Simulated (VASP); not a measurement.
Input of a VASP 6.6.1 run:

The input INCAR:

```
SYSTEM = BN
PREC     = Accurate       ! precision mode
ENCUT    = 520            ! plane-wave cutoff, eV
EDIFF    = 1E-7           ! SCF threshold, eV
ISMEAR   = -1             ! smearing method
SIGMA    = 0.02           ! smearing width, eV
LREAL    = Auto         
LASPH    = .TRUE.         ! aspherical terms in the spheres
NELM     = 60             ! most SCF steps
ALGO     = Normal         ! electronic algorithm
ISIF     = 2              ! what is computed and relaxed
LWAVE    = .FALSE.        ! write WAVECAR
LCHARG   = .FALSE.        ! write CHGCAR
GGA      = PS             ! functional
NBANDS   = 86             ! bands
```

File KPOINTS:

```
Automatic mesh
0
G
  1 1 1
  0 0 0
```

Contents of POSCAR:

```
BN
1.0
   10.0400000000      0.0000000000      0.0000000000
   -5.0200000000      8.6948950000      0.0000000000
    0.0000000000      0.0000000000     12.0000000000
B N
16 16
Direct
   -0.0100596583     -0.0038643365      0.0836250000
   -0.0020655229      0.2445342928      0.1108333333
   -0.0006909781      0.4973033027      0.1095166667
    0.0008567078      0.7469325392      0.0675916667
    0.2451578217     -0.0000230020      0.0945666667
    0.2392854536      0.2441087558      0.1114166667
    0.2493644842      0.4939680123      0.1070000000
    0.2548110610      0.7494627595      0.0609333333
    0.4841930058     -0.0005980521      0.0618583333
    0.4969706431      0.2538616050      0.0884750000
    0.4985185858      0.4938300002      0.0952166667
    0.4969216705      0.7448393569      0.0676000000
    0.7414737500      0.0021506873      0.0775416667
    0.7494585753      0.2595546007      0.0781833333
    0.7520387932      0.5115875465      0.0707250000
    0.7366507491      0.7508313786      0.0793333333
    0.1551534234      0.0740319463      0.0942916667
    0.1592708088      0.3267089482      0.1334333333
    0.1674453036      0.5769822407      0.0891500000
    0.1717971776      0.8359847934      0.0619166667
    0.4126966797      0.0905128814      0.0936166667
    0.4115720640      0.3362317774      0.0985000000
    0.4196468900      0.5801105131      0.0966083333
    0.4094416906      0.8258754131      0.0431166667
    0.6517886458      0.0860274908      0.0582083333
    0.6706894225      0.3444664944      0.0915916667
    0.6669449016      0.5912204805      0.0674250000
    0.6625139121      0.8442310114      0.0772000000
    0.9109450250      0.0827267034      0.0886833333
    0.9130603374      0.3362202764      0.0979333333
    0.9141373594      0.5831352765      0.0880333333
    0.9063173336      0.8239892489      0.0683666667
```

Potentials or basis: VASP PAW PBE potentials, release 64 (B, N).

The run is started by

```sh
$ cat potpaw_PBE.64/B/POTCAR potpaw_PBE.64/N/POTCAR > POTCAR
$ mpirun -np 1 vasp_gam > vasp.out
```

Q: What does it give for the largest force?

A: 4.193 eV/Å.

Q: Predict the band gap on the k mesh.

A: 4.91 eV, direct.

Forces on the atoms (eV/Å):
```
B    0.536 -2.002 -0.190
B   -2.686  1.081 -0.692
B   -0.667  1.712 -2.767
B   -0.849  0.735  0.794
B    0.355 -0.838 -2.218
B    1.303 -0.171 -0.160
B   -0.246  0.711  0.126
B   -3.038 -2.695  1.045
B    1.899  0.208  0.051
B    0.879  1.330  0.980
B    0.156  3.313 -1.346
B   -1.117  0.820  0.487
B   -1.142  2.954 -1.083
B   -0.488 -1.899  0.571
B    0.549 -1.416  2.053
B    2.597  1.689 -1.233
N   -0.179  2.179  0.886
N    0.802  0.807 -1.073
N   -0.584  1.229  0.551
N   -1.113 -0.559  1.143
N    0.232 -2.239 -0.651
N    0.220 -3.394  0.283
N   -1.758  0.504 -0.329
N    2.235  2.123  0.857
N    2.488  0.864  1.085
N   -2.234 -0.760 -1.713
N   -1.711 -2.906  0.893
N    0.422 -4.015  0.271
N   -0.654 -0.248  0.326
N    1.968 -2.380  0.858
N    1.849  0.732 -0.379
N   -0.026  2.529  0.572
```

Caveat: the PAW data sets were made with another functional, which shifts forces and pressure a little. PBEsol gaps usually lie below the measured ones, often by a third to a half.

The PBEsol single point behind this (32 atoms in its input) took 4.1 min on one MPI rank of Intel Xeon 6975P-C (Granite Rapids). The host was shared, so the time is rough.
